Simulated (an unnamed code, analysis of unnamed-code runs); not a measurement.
# Reproducing a measured local vibrational mode: Zn vacancy with two H in ZnO

Aim: the local vibrational mode of the Zn vacancy with two H in ZnO, to be set beside the measurement. Set-up: LDA, 72-site cell, LDA lattice, 420 eV, k: the single point 1/4 1/4 1/4. The model is a cell of 72 host atoms with 1 Zn taken out and 2 H put in. The frequencies come from force constants among the defect atom and its neighbours, with the masses of the isotopes named. A local or semilocal functional is the cheapest first rung.

Measured beforehand: Upper O-H stretch: 3349.6 cm⁻¹ at 9 K, by FTIR absorption (quoted in “Hydrogen-related defects in hydrothermally grown ZnO studied by Fourier Transform Infrared Spectroscopy”, 2010, Halvard Haug, quoting earlier work (2003)). Lower O-H stretch: 3312.2 cm⁻¹ at 9 K, by FTIR absorption (quoted in “Hydrogen-related defects in hydrothermally grown ZnO studied by Fourier Transform Infrared Spectroscopy”, 2010, Halvard Haug, quoting earlier work (2003)). The runs below try to reproduce this.

Main program and level: unnamed code; plane-wave PAW DFT, LDA; relaxation of all atoms of a defect supercell.

## (1) Set-up

The cell holds 73 atoms: 35 Zn, 36 O and 2 H. Cell: a = 9.560 Å, b = 9.560 Å, c = 10.307 Å, α = 90.0°, β = 90.0°, γ = 120.0°. It derives from ZnO (space group P6_3mc). Nearest the centre at fractional (0.556, 0.444, 0.500): H73 at 0.97 Å, H72 at 0.97 Å, O36 at 1.94 Å, O28 at 1.94 Å, O59 at 1.94 Å, O38 at 1.95 Å, Zn33 at 3.17 Å, Zn25 at 3.17 Å.

The host's primitive cell comes from a first run (plane-wave PAW DFT, LDA; relaxation of the host's cell and atoms): vectors of 3.187, 3.187 and 5.154 Å. That is 11.33 Å³ an atom, 4.8 % under the diffraction cell's volume. The supercell is built on it.

## (2) Relaxation, charge 0

Every later number rests on the structure around the defect, so the atoms are relaxed at the host's lattice first.

File relax/input.yaml:

```yaml
relax:
  f_tol: 0.01
  max_steps: 80
  random_displacement: { amplitude: 0.02, seed: 901 }
crystal:
  lattice:
    - [9.56031245, 0.0, 0.0]
    - [-4.78015622, 8.27947345, 0.0]
    - [0.0, 0.0, 10.30720249]
  atoms:
    - { symbol: Zn, position: [0.111111111, 0.222222222, 0.250171758] }
    - { symbol: Zn, position: [0.222222222, 0.111111111, 0.000171758] }
    - { symbol: O, position: [0.222222222, 0.111111111, 0.189333242] }
    - { symbol: O, position: [0.111111111, 0.222222222, 0.439333242] }
    - { symbol: Zn, position: [0.111111111, 0.222222222, 0.750171758] }
    - { symbol: Zn, position: [0.222222222, 0.111111111, 0.500171758] }
    - { symbol: O, position: [0.222222222, 0.111111111, 0.689333242] }
    - { symbol: O, position: [0.111111111, 0.222222222, 0.939333242] }
    - { symbol: Zn, position: [0.111111111, 0.555555556, 0.250171758] }
    - { symbol: Zn, position: [0.222222222, 0.444444444, 0.000171758] }
    - { symbol: O, position: [0.222222222, 0.444444444, 0.189333242] }
    - { symbol: O, position: [0.111111111, 0.555555556, 0.439333242] }
    - { symbol: Zn, position: [0.111111111, 0.555555556, 0.750171758] }
    - { symbol: Zn, position: [0.222222222, 0.444444444, 0.500171758] }
    - { symbol: O, position: [0.222222222, 0.444444444, 0.689333242] }
    - { symbol: O, position: [0.111111111, 0.555555556, 0.939333242] }
    - { symbol: Zn, position: [0.111111111, 0.888888889, 0.250171758] }
    - { symbol: Zn, position: [0.222222222, 0.777777778, 0.000171758] }
    - { symbol: O, position: [0.222222222, 0.777777778, 0.189333242] }
    - { symbol: O, position: [0.111111111, 0.888888889, 0.439333242] }
    - { symbol: Zn, position: [0.111111111, 0.888888889, 0.750171758] }
    - { symbol: Zn, position: [0.222222222, 0.777777778, 0.500171758] }
    - { symbol: O, position: [0.222222222, 0.777777778, 0.689333242] }
    - { symbol: O, position: [0.111111111, 0.888888889, 0.939333242] }
    - { symbol: Zn, position: [0.444444444, 0.222222222, 0.250171758] }
    - { symbol: Zn, position: [0.555555556, 0.111111111, 0.000171758] }
    - { symbol: O, position: [0.555555556, 0.111111111, 0.189333242] }
    - { symbol: O, position: [0.444444444, 0.222222222, 0.439333242] }
    - { symbol: Zn, position: [0.444444444, 0.222222222, 0.750171758] }
    - { symbol: Zn, position: [0.555555556, 0.111111111, 0.500171758] }
    - { symbol: O, position: [0.555555556, 0.111111111, 0.689333242] }
    - { symbol: O, position: [0.444444444, 0.222222222, 0.939333242] }
    - { symbol: Zn, position: [0.444444444, 0.555555556, 0.250171758] }
    - { symbol: Zn, position: [0.555555556, 0.444444444, 0.000171758] }
    - { symbol: O, position: [0.555555556, 0.444444444, 0.189333242] }
    - { symbol: O, position: [0.444444444, 0.555555556, 0.439333242] }
    - { symbol: Zn, position: [0.444444444, 0.555555556, 0.750171758] }
    - { symbol: O, position: [0.555555556, 0.444444444, 0.689333242] }
    - { symbol: O, position: [0.444444444, 0.555555556, 0.939333242] }
    - { symbol: Zn, position: [0.444444444, 0.888888889, 0.250171758] }
    - { symbol: Zn, position: [0.555555556, 0.777777778, 0.000171758] }
    - { symbol: O, position: [0.555555556, 0.777777778, 0.189333242] }
    - { symbol: O, position: [0.444444444, 0.888888889, 0.439333242] }
    - { symbol: Zn, position: [0.444444444, 0.888888889, 0.750171758] }
    - { symbol: Zn, position: [0.555555556, 0.777777778, 0.500171758] }
    - { symbol: O, position: [0.555555556, 0.777777778, 0.689333242] }
    - { symbol: O, position: [0.444444444, 0.888888889, 0.939333242] }
    - { symbol: Zn, position: [0.777777778, 0.222222222, 0.250171758] }
    - { symbol: Zn, position: [0.888888889, 0.111111111, 0.000171758] }
    - { symbol: O, position: [0.888888889, 0.111111111, 0.189333242] }
    - { symbol: O, position: [0.777777778, 0.222222222, 0.439333242] }
    - { symbol: Zn, position: [0.777777778, 0.222222222, 0.750171758] }
    - { symbol: Zn, position: [0.888888889, 0.111111111, 0.500171758] }
    - { symbol: O, position: [0.888888889, 0.111111111, 0.689333242] }
    - { symbol: O, position: [0.777777778, 0.222222222, 0.939333242] }
    - { symbol: Zn, position: [0.777777778, 0.555555556, 0.250171758] }
    - { symbol: Zn, position: [0.888888889, 0.444444444, 0.000171758] }
    - { symbol: O, position: [0.888888889, 0.444444444, 0.189333242] }
    - { symbol: O, position: [0.777777778, 0.555555556, 0.439333242] }
    - { symbol: Zn, position: [0.777777778, 0.555555556, 0.750171758] }
    - { symbol: Zn, position: [0.888888889, 0.444444444, 0.500171758] }
    - { symbol: O, position: [0.888888889, 0.444444444, 0.689333242] }
    - { symbol: O, position: [0.777777778, 0.555555556, 0.939333242] }
    - { symbol: Zn, position: [0.777777778, 0.888888889, 0.250171758] }
    - { symbol: Zn, position: [0.888888889, 0.777777778, 0.000171758] }
    - { symbol: O, position: [0.888888889, 0.777777778, 0.189333242] }
    - { symbol: O, position: [0.777777778, 0.888888889, 0.439333242] }
    - { symbol: Zn, position: [0.777777778, 0.888888889, 0.750171758] }
    - { symbol: Zn, position: [0.888888889, 0.777777778, 0.500171758] }
    - { symbol: O, position: [0.888888889, 0.777777778, 0.689333242] }
    - { symbol: O, position: [0.777777778, 0.888888889, 0.939333242] }
    - { symbol: H, position: [0.555555999, 0.444444001, 0.594588758] }
    - { symbol: H, position: [0.500030999, 0.333395001, 0.469940758] }
basis:
  ecutwfc: 420
  xc_grid: 2
hamiltonian:
  xc: lda
kpoints:
  mp_grid: { grid: [1, 1, 1], shift: [0.25, 0.25, 0.25] }
scf:
  occupations: { method: fermi_dirac, width: 0.01 }
  max_iter: 120
output:
  forces: true
checkpoint:
  write: "../relax.run"
  compress: false
  write_wavefunctions: true
  write_every: 100000
```

Command:

```bash
dft run input.yaml --threads 2 --pin off --max-ram 4710MiB --backend cpu --events-out ev --progress --plain --runs-dir out
```

Numbers of over 12 decimals in the logs are rounded to 6 here.

The log of the run:

```text
[... repeated set-up lines and file paths are left out, and long positions are rounded to six places ...]
Engine: dft, aarch64-unknown-linux-gnu
Pseudopotentials: kind: paw
Pseudopotential: Zn, paw, valence charge 12, recommended cutoff 420 eV (normal), Zn.paw
Pseudopotential: O, paw, valence charge 6, recommended cutoff 420 eV (normal), O.paw
Pseudopotential: H, paw, valence charge 1, recommended cutoff 420 eV (normal), H.paw
Functional definition: SPW92
  exchange = slater_x
  correlation = pw_c
Crystal: 73 atoms, lattice volume = 815.860 Å³
Basis set: ecut = 420 eV, 15935 PW (Γ), exchange–correlation on 128×128×144 points (8 copies of the dense FFT grid, shifted against one another)
Bands: 392, of which v1, the nominal top of the filled ones, is band 319 counted from 1 (318 counted from 0)
Symmetry: 1 space group operations
k-points: 1
Non-local potential: Zn, projectors of the file, l = 0: 2, l = 1: 2, l = 2: 3, l = 3: 1
Non-local potential: O, projectors of the file, l = 0: 2, l = 1: 2, l = 2: 1
Non-local potential: H, projectors of the file, l = 0: 2, l = 1: 1
PAW form: soft (Blöchl's): semilocal exchange-correlation on the pseudo side does not see the compensation charge
PAW frozen core: Zn, regenerated for the run's functional, and the local potential with it (the file was generated under x = pbe(κ = 0.804, μ = 0.219515), c = pbe(β = 0.066725))
PAW frozen core: O, regenerated for the run's functional, and the local potential with it (the file was generated under x = pbe(κ = 0.804, μ = 0.219515), c = pbe(β = 0.066725))
PAW one-centre angular grid: Zn, 590 points (default); XC on 64 Gauss nodes
PAW one-centre angular grid: O, 110 points (default); XC on 64 Gauss nodes
PAW one-centre angular grid: H, 110 points (default); XC on 64 Gauss nodes
Initial density: superposition of atomic densities (neutral atoms: chi_scale 0, normalization atom), corrected by the library's trained network
Initial wavefunctions: pseudopotential atomic-orbital guess
Functional: x = slater, c = lda
SCF iter   1: F=—  HF=-133655.877711 eV  |F-HF|=—  |Δ(HF+E_count)|=         —  Δρ=1.94e-2  dr2=2.62e0  ethr=1.77e-3  ⟨swp⟩=6.0  Hψ=1671  notcnv=0  defer=3
preconditioner: auto → Resta (q_TF=auto, 2.619 Å⁻¹)  ε∞=7.5  [insulator: Δε(μ)=2.072 eV  Ē_g=12.899 eV  σ=0.010 eV  W_gap=1.00  n_scr=236 (ndim 8)  ℏωp=32.8 eV  f_vac=0.031  D(μ)=0.00/eV (n_scr^D=0)  ε∞_Penn≈7.5]
SCF iter   2: F=—  HF=-133655.183550 eV  |F-HF|=—  |Δ(HF+E_count)|=   6.94e-1  Δρ=4.13e-3  dr2=6.27e-2  ethr=4.11e-4  ⟨swp⟩=3.0  Hψ=774  notcnv=0  defer=67
SCF iter   3: F=—  HF=-133655.166804 eV  |F-HF|=—  |Δ(HF+E_count)|=   1.67e-2  Δρ=2.29e-3  dr2=2.84e-2  ethr=9.82e-6  ⟨swp⟩=2.0  Hψ=616  notcnv=0  defer=67
SCF iter   4: F=—  HF=-133655.160049 eV  |F-HF|=—  |Δ(HF+E_count)|=   6.76e-3  Δρ=9.89e-4  dr2=5.85e-3  ethr=4.45e-6  ⟨swp⟩=2.0  Hψ=650  notcnv=0  defer=67
SCF iter   5: F=—  HF=-133655.157792 eV  |F-HF|=—  |Δ(HF+E_count)|=   2.26e-3  Δρ=2.30e-4  dr2=6.39e-4  ethr=9.17e-7  ⟨swp⟩=2.0  Hψ=650  notcnv=0  defer=67
SCF iter   6: F=—  HF=-133655.159010 eV  |F-HF|=—  |Δ(HF+E_count)|=   1.22e-3  Δρ=2.19e-4  dr2=3.07e-4  ethr=1.00e-7  ⟨swp⟩=3.0  Hψ=773  notcnv=0  defer=67
SCF iter   7: F=—  HF=-133655.158918 eV  |F-HF|=—  |Δ(HF+E_count)|=   9.19e-5  Δρ=4.00e-5  dr2=1.44e-5  ethr=4.81e-8  ⟨swp⟩=3.0  Hψ=646  notcnv=0  defer=67
SCF iter   8: F=—  HF=-133655.158919 eV  |F-HF|=—  |Δ(HF+E_count)|=   1.03e-6  Δρ=2.78e-5  dr2=5.65e-6  ethr=3.92e-10  ⟨swp⟩=5.0  Hψ=1518  notcnv=0
SCF iter   9: F=-133655.158917 eV  HF=-133655.158918 eV  |F-HF|=1.17e-6  |Δ(HF+E_count)|=   6.79e-7  Δρ=1.14e-5  dr2=1.50e-6  ethr=3.92e-10  ⟨swp⟩=5.0  Hψ=1320  notcnv=0
SCF 1 converged in 9 iterations: F = -133655.158917 eV  dr2 = 1.50e-6
  greatest PAW one-centre occupation: 0.988 electrons in one spin orbital (limit 2), on the Zn atom at site 29 (counted from 0), in its partial waves of l = 2
relax step   1: F+E_penalty+E_count = -133655.15891686 eV  Δ(F+E_penalty+E_count) = +0.000e0 eV  max|allowed force component| = 9.146e-1 eV/Å  Δτ_max = 0.0000 Å  (9 SCF iters, dr2 threshold 2.50e-6 eV, accepted)
[... the SCF cycles and remarks between the steps are left out from here to the last step ...]
relax step   2: F+E_penalty+E_count = -133655.60070467 eV  Δ(F+E_penalty+E_count) = -4.418e-1 eV  max|allowed force component| = 5.353e-1 eV/Å  Δτ_max = 0.1949 Å  (7 SCF iters, dr2 threshold 5.23e-5 eV, accepted)
relax step   3: F+E_penalty+E_count = -133655.76553237 eV  Δ(F+E_penalty+E_count) = -1.648e-1 eV  max|allowed force component| = 3.703e-1 eV/Å  Δτ_max = 0.0971 Å  (7 SCF iters, dr2 threshold 1.79e-5 eV, accepted)
relax step   4: F+E_penalty+E_count = -133655.78204299 eV  Δ(F+E_penalty+E_count) = -1.651e-2 eV  max|allowed force component| = 5.204e-2 eV/Å  Δτ_max = 0.0397 Å  (5 SCF iters, dr2 threshold 4.70e-5 eV, accepted)
relax step   5: F+E_penalty+E_count = -133655.78281708 eV  Δ(F+E_penalty+E_count) = -7.741e-4 eV  max|allowed force component| = 2.668e-2 eV/Å  Δτ_max = 0.0254 Å  (8 SCF iters, dr2 threshold 1.69e-7 eV, accepted)
SCF iter   1: F=—  HF=-133655.782320 eV  |F-HF|=—  |Δ(HF+E_count)|=         —  Δρ=3.70e-4  dr2=4.59e-4  ethr=5.87e-7  ⟨swp⟩=4.0  Hψ=962  notcnv=0  defer=67
SCF iter   2: F=—  HF=-133655.782158 eV  |F-HF|=—  |Δ(HF+E_count)|=   1.62e-4  Δρ=1.82e-4  dr2=1.07e-4  ethr=7.20e-8  ⟨swp⟩=2.0  Hψ=736  notcnv=0  defer=67
SCF iter   3: F=—  HF=-133655.782119 eV  |F-HF|=—  |Δ(HF+E_count)|=   3.84e-5  Δρ=5.97e-5  dr2=2.22e-5  ethr=1.68e-8  ⟨swp⟩=2.0  Hψ=644  notcnv=0  defer=67
SCF iter   4: F=—  HF=-133655.783260 eV  |F-HF|=—  |Δ(HF+E_count)|=   1.14e-3  Δρ=1.20e-5  dr2=1.20e-6  ethr=3.48e-9  ⟨swp⟩=2.0  Hψ=610  notcnv=0  defer=67
SCF iter   5: F=—  HF=-133655.783260 eV  |F-HF|=—  |Δ(HF+E_count)|=   4.68e-7  Δρ=8.25e-6  dr2=4.33e-7  ethr=1.89e-10  ⟨swp⟩=2.0  Hψ=644  notcnv=0  defer=67
SCF iter   6: F=-133655.783260 eV  HF=-133655.783260 eV  |F-HF|=4.32e-8  |Δ(HF+E_count)|=   1.85e-7  Δρ=2.08e-6  dr2=6.93e-8  ethr=1.57e-11  ⟨swp⟩=3.0  Hψ=1415  notcnv=0
SCF 6 converged in 6 iterations: F = -133655.783260 eV  dr2 = 6.93e-8
relax step   6: F+E_penalty+E_count = -133655.78326000 eV  Δ(F+E_penalty+E_count) = -4.429e-4 eV  max|allowed force component| = 7.054e-3 eV/Å  Δτ_max = 0.0053 Å  (6 SCF iters, accepted)
NSCF: frozen V_eff on 1 k-points
the band table was solved once a step of the walk had ended and its energy, with any forces and stress, was formed, with the checks that follow a solve (1349 applications of the Hamiltonian). They found nothing against the state; [...]
SCF converged after 6 iterations
Free energy (F): -133655.783260 eV
Harris-Foulkes:  -133655.783260 eV  (|F-HF|=4.32e-8)
Internal energy: -133655.783260 eV  (E = F + TS)
E sigma→0 (E₀):  -133655.783260 eV
Fermi energy:    8.362736 eV
--- Per-component energies (eV) ---
  E_band       = 1073.668233
  E_kinetic    = 10908.122096
  E_local      = -70203.945935  (includes V_loc(G=0)·N_el)
  E_nonlocal   = 23575.165456
  E_hartree    = 28748.517148
  E_xc         = -7344.820384
  E_vxc        = -5221.378734  (∫ρ·V_xc dr)
  E_paw        = -66903.430793  (= ΣΔE_a)
  E_vpaw       = -15481.403998  (= ΣTr[D̂ρ^β])
  E_aug_tail   = 0.076358  (compensation charges beyond the density's cutoff)
  E_ewald      = -52493.456325
  E_core_change = 57.989120  (= ΣΔE_core)
  E_smearing   = -0.000000  (= −TS)
  E_closure    = 0.000000  (closes the sum)
  Σ components = -133655.783260   (vs F -133655.783260, Δ=0.00e0)
--- Forces (eV/Å), atoms counted from 1 ---
  atom   1  Zn     0.00007849     0.00050763    -0.00015352
  atom   2  Zn    -0.00070941    -0.00155538     0.00058087
  [... 3 atoms left out ...]
  atom   6  Zn    -0.00082038    -0.00194185    -0.00015602
  [... 21 atoms left out ...]
  atom  28  O     -0.00153997     0.00705626    -0.00196475
  atom  29  Zn     0.00002733    -0.00263096     0.00034297
  atom  30  Zn    -0.00005676    -0.00033514     0.00169405
  [... 5 atoms left out ...]
  atom  36  O     -0.00225440     0.00175540     0.00273301
  atom  37  Zn     0.00077969     0.00057213    -0.00061403
  atom  38  O      0.00173957    -0.00032088    -0.00406622
  [... 20 atoms left out ...]
  atom  59  O      0.00058651     0.00005397     0.00067931
  [... 12 atoms left out ...]
  atom  72  H     -0.00245005    -0.00038343     0.00278032
  atom  73  H      0.00235614    -0.00550191     0.00027087
  max |Σ_I F_I| component: 1.54e-4 eV/Å
--- Band table (eV) ---
  k-point 0: bands = ["-12.0750", "-11.8959", "-10.7093", "-10.5844", [... 384 left out ...] "17.4545", "17.5005", "17.5175", "17.6244"]
--- Relaxed structure (6 steps of the walk, 6 accepted, 0 SCFs on fresh bases) ---
  F+E_penalty+E_count = -133655.78326000 eV   max|allowed force component| = 7.054e-3 eV/Å
  atoms:
    - { symbol: Zn, position: [0.110145, 0.222088, 0.249982] }
    - { symbol: Zn, position: [0.222368, 0.110896, -0.001157] }
    [... 3 atoms left out ...]
    - { symbol: Zn, position: [0.217079, 0.109678, 0.499907] }
    [... 21 atoms left out ...]
    - { symbol: O, position: [0.445837, 0.221868, 0.434713] }
    - { symbol: Zn, position: [0.444963, 0.224039, 0.747838] }
    - { symbol: Zn, position: [0.560854, 0.108595, 0.500316] }
    [... 5 atoms left out ...]
    - { symbol: O, position: [0.446425, 0.547568, 0.446506] }
    - { symbol: Zn, position: [0.439679, 0.563106, 0.751851] }
    - { symbol: O, position: [0.559537, 0.454321, 0.688482] }
    [... 20 atoms left out ...]
    - { symbol: O, position: [0.767733, 0.546740, 0.446051] }
    [... 12 atoms left out ...]
    - { symbol: H, position: [0.569087, 0.476894, 0.593272] }
    - { symbol: H, position: [0.508176, 0.340979, 0.449002] }
```

It took 3.2 min on 2 threads of Arm Neoverse V2, shared host; peak memory 2 GiB.

[end of part 1 of 2]

[Logs are printed without paths, hosts, clocks, repeated set-up lines and the standing remarks that a program may print on its own settings, such as how far it seeks lower states.]

[Hosts, paths, dates, database ids (printed as entryN), source tags and the programs' standing remarks are cut or masked in the printed files.]

[For some hosts the program warned that the k-mesh of the response run may be too coarse for force constants and the static dielectric constant; such warnings are not shown here.]
